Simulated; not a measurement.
**SrMgCl4 under compression: one row to predict**

The cell was found from a structure generator's guess, not taken from experiment.

Method: DFT PBE, scalar-relativistic, plane waves, PAW. Plane waves to 420 eV, a 6×6×4 mesh through Γ for the 6-atom cell and 0.02 eV Gaussian smearing; no spin polarisation.

```
Sr Mg Cl
1.0
     5.08380    0.00000    0.00000
     0.00000    5.06345    0.00000
    -1.89289    0.00000    6.58075
Sr Mg Cl
1 1 4
Direct
  0.50000 0.53170 0.50000
  0.00000 0.84408 0.00000
  0.38676 0.02510 0.23597
  0.10029 0.53663 0.76448
  0.61324 0.02510 0.76403
  0.89971 0.53663 0.23552
```

The cell was set to several volumes, with shape and atoms relaxed at each where symmetry leaves them free. Pressure is positive in compression, and energies count from the lowest row.

```csv
row,V (Å³/atom),P (GPa),ΔE (meV/atom),gap on mesh (eV)
1,24.845,3.79,35.4,4.78
2,25.692,2.60,18.7,4.82
3,26.539,?,?,?
4,27.386,0.72,1.8,4.82
5,28.233,-0.02,0.0,4.77
6,29.080,-0.62,1.7,4.71
7,29.927,-1.12,6.3,4.65
8,31.056,-1.56,15.9,4.57
```

Q: Find B = −V·ΔP/ΔV from rows 4 and 6 and from rows 1 and 2, and from the two its slope B′ and its value B0 at zero pressure.

A: Rows 4 and 6 give −(27.386 + 29.080)/2 × (-0.62 − (0.72))/(29.080 − 27.386) = 22.3 GPa at a mean pressure of 0.05 GPa. Rows 1 and 2 give −(24.845 + 25.692)/2 × (2.60 − (3.79))/(25.692 − 24.845) = 35.5 GPa at a mean pressure of 3.20 GPa. So B′ = (35.5 − 22.3)/(3.20 − (0.05)) = 4.19 and B0 = 22.3 − 4.19 × (0.05) = 22.1 GPa. A third-order Birch–Murnaghan fit to all the energies gives B0 = 21.7 GPa and B′ = 5.0.

Q: Estimate the pressure and energy of row 3.

A: From row 5, V0 = 28.233 × (1 + (-0.02)/22.1) = 28.207 Å³/atom. Murnaghan's form P = (B0/B′)·[(V0/V)^B′ − 1] gives (22.1/4.19) × [(28.207/26.539)^4.19 − 1] = 1.53 GPa; the computed pressure is 1.58 GPa, so the estimate is off by -0.05 GPa. The work of compression from row 4, with the mean of the two pressures, gives ΔE = 1.8 + (1.53 + 0.72)/2 × (27.386 − 26.539)/160.2 × 1000 = 7.7 meV/atom (1 eV/Å³ = 160.2 GPa); the computed value is 7.8 meV/atom.

Q: Fit the gap against pressure through the other rows and estimate it at the computed pressure of row 3.

A: Over the 7 rows the mean pressure is 0.5414 GPa and the mean gap is 4.731 eV. The sums of products of deviations are S_xx = 23.66 and S_xy = 0.8337, so the slope is 0.8337/23.66 = 0.03524 (r = 0.75, rms misfit 0.06 eV). At 1.58 GPa the line gives 4.731 + (0.03524) × (1.58 − 0.5414) = 4.77 eV. The computed value is 4.84 eV, so the line is off by -0.07 eV, no more than the largest miss among the fitted rows (0.09 eV). The rows follow a line poorly: the gap bends, or the lowest transition changes along the series.

Kohn–Sham gaps at this level usually fall short of measured ones. All volumes keep the k mesh of the relaxed cell. A later test with randomly moved atoms came back to the same energy, though modes that don't fit the test's cell weren't probed.

Wall-clock times with 6 atoms in the input, where recorded: PBE cell relaxation, 13 s; PBE fixed-volume relaxation (7 runs), 39 to 59 s each. They ran on 4 threads of Intel Xeon Platinum 8488C (Sapphire Rapids). Launch command: `dft run input.yaml --threads 4 --pin off --max-ram 8192MiB --backend cpu --events-out ev --progress --plain --runs-dir out`. This isn't a like-for-like benchmark. The hosts were shared, and the program was a development build.
